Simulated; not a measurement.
# Charge transition levels of P started on a Se site in wurtzite CdSe

Supercell of 96 atoms (a = 12.907 Å, b = 14.903 Å, c = 14.042 Å, α = 90.00°, β = 90.00°, γ = 90.00°), the single k point (¼, ¼, ¼) without its symmetry partners, the program with PAW and plane waves, without spin–orbit coupling. Each charge state was relaxed with PBEsol; where several starts ran, each row takes the lowest. The valence top and gap of the host come from its small cell on a dense mesh, with the band extrema sought between the mesh points, lined up by the mean potential. Energies hold the monopole and alignment terms (assumed dielectric constant 9.5) and put the Fermi level at the host's valence top.

PBEsol (host gap 0.54 eV):

```tsv
charge	energy less that of q = 0 (eV)	moment (μB)	nearest atoms to the placed atom or the middle of the vacant sites (Å)
0	0.000	1.0	Cd 2.47, Cd 2.48, Cd 2.49, Cd 2.51
−1	0.150	0 (no spin)	Cd 2.46, Cd 2.46, Cd 2.47, Cd 2.47
```

Where do the PBEsol transition levels lie? A level (q/q′) is [E(q′) − E(q)]/(q − q′).

Among the charges computed, from the valence top: (0/−1) at 0.15 eV.

A level within a few tenths of an eV of an edge may be shallow, or near the edge only because that functional's gap is too small. A cell of this size at one k point can't place a shallow carrier.

Phosphorus has one valence electron fewer than selenium, so on the anion site it should act as a single acceptor, and the two computed charge states fit that picture. The neutral defect carries one unpaired electron, as its odd electron count requires, and the added electron fills the hole in states that are probably of P 3p character mixed with the Se 4p valence band. The four listed Cd distances then shorten slightly and become nearly equal. This suggests that the hole weakens the Cd–P bonds a little and unevenly, while filling it completes the bonding shell and strengthens the attraction between phosphorus and the Cd cations. The distortion in the neutral state is mild, with no sign of a broken bond, but neither this nor the moment settles whether the hole is bound to phosphorus or spread over the valence band, since a semilocal functional tends to favour spread-out holes. Whether phosphorus would make CdSe p-type also depends on its solubility and on compensation by native donors, neither of which is addressed here.

Wall-clock times, where recorded: PBEsol single point (4 runs, 2 to 4 atoms), 1.7 to 31 s each on 2 to 8 threads, plus one NVIDIA GB300 GPU for 3 of the runs; PBEsol relaxation (2 runs, 96 atoms), 16 to 33 s each on one NVIDIA GB300 GPU, with 8 threads. They ran on 2 to 8 threads of Arm Neoverse V2 (where recorded), plus one NVIDIA GB300 GPU for 5 of the runs. Launch command of the longest: `dft run in.yaml --threads 8 --pin off --max-ram 118750MiB --runs-dir r --events-out ev --progress --plain --backend cuda --devices 0,`. Each time covers all that its run computed. Some machines were shared with other jobs. The program was a development build.
